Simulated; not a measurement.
# SrFBr: the cell at several levels of theory

An exercise on one series of results from a longer session: the logs are not shown, and one member is left open.

The runs shown are made with an electronic-structure code. PAW datasets, plane waves, zero pressure. No spin polarisation and no zero-point or thermal motion; the cell was built from a prototype and may be hypothetical.

### The cell

The sheet's in-plane cell has a = 3.963 Å, b = 3.963 Å (γ = 120.0°), and its outermost atoms lie 3.22 Å apart along the normal. Near Sr stand 3 F at 2.80 Å and 3 Br at 2.80 Å; near F stand 3 Sr at 2.80 Å; near Br stand 3 Sr at 2.80 Å.

Coordinates:

```xyz
3
Lattice="3.9629 0.0000 0.0000 -1.9814 3.4320 0.0000 0.0000 0.0000 18.0000" Properties=species:S:1:pos:R:3 pbc="T T F"
Sr    0.0000    0.0000    9.0000
F     0.0000    2.2880   10.6103
Br    1.9814    1.1440    7.3897
```
Two periodic directions, a and b.

Set-up of the first run:

Input file input.yaml:

```yaml
crystal:
  lattice:
    - [3.96289908, 0.0, 0.0]
    - [-1.98144954, 3.4319712759, 0.0]
    - [0.0, 0.0, 18.0]
  atoms:
    - { symbol: Sr, position: [0.0, 0.0, 0.5] }
    - { symbol: F, position: [0.3333333333, 0.6666666667, 0.589459811] }
    - { symbol: Br, position: [0.6666666667, 0.3333333333, 0.410540189] }
  periodic: [true, true, false]
kpoints:
  mp_grid: { grid: [6, 6, 1] }
hamiltonian:
  xc: pbe
scf:
  occupations: { method: fermi_dirac, width: 0.02 }
relax:
  f_tol: 0.005
  cell: {}
```

Started as:

```sh
dft run input.yaml --threads 4 --pin off --max-ram 5529MiB --backend cpu --events-out ev --progress --plain --runs-dir out
```

Steps of the session up to this table: Relaxing with PBE; r2SCAN: cell and atoms; Relaxing with PBEsol; Relaxation with LDA; HSE06: cell and atoms.

One table of the session follows, with a row left open; its other results are not shown here.

| level | a (Å) | area (Å²/atom) |
| --- | --- | --- |
| PBE | 4.133 | 4.930 |
| r2SCAN | 4.110 | 4.877 |
| PBEsol | ? | ? |
| LDA | 3.995 | 4.606 |
| HSE06 | 4.114 | 4.885 |

Q: Estimate the row for PBEsol from the others.

**Answer.** a (Å): 4.064; area (Å²/atom): 4.767. In the column «a (Å)» it lies between LDA (3.995) and r2SCAN (4.110).

The first relaxation changed the area by +8.8 % from the start. LDA gives the smallest cell and PBE the largest; they differ by 7.0 % in area, a mean of 3.5 % in length.

To keep in mind: Warnings in the runs' records: slab cell height set, xc potential rough in thin density.

Wall-clock times with 3 atoms in the input: PBEsol relaxation, 10 s; LDA relaxation, 13 s; PBE relaxation, 16 s; r2SCAN relaxation, 27 s; HSE06 relaxation, 6 min. They ran on 4 threads of Intel Xeon Platinum 8375C (Ice Lake). This isn't a like-for-like benchmark. The hosts were shared, and the program was a development build.
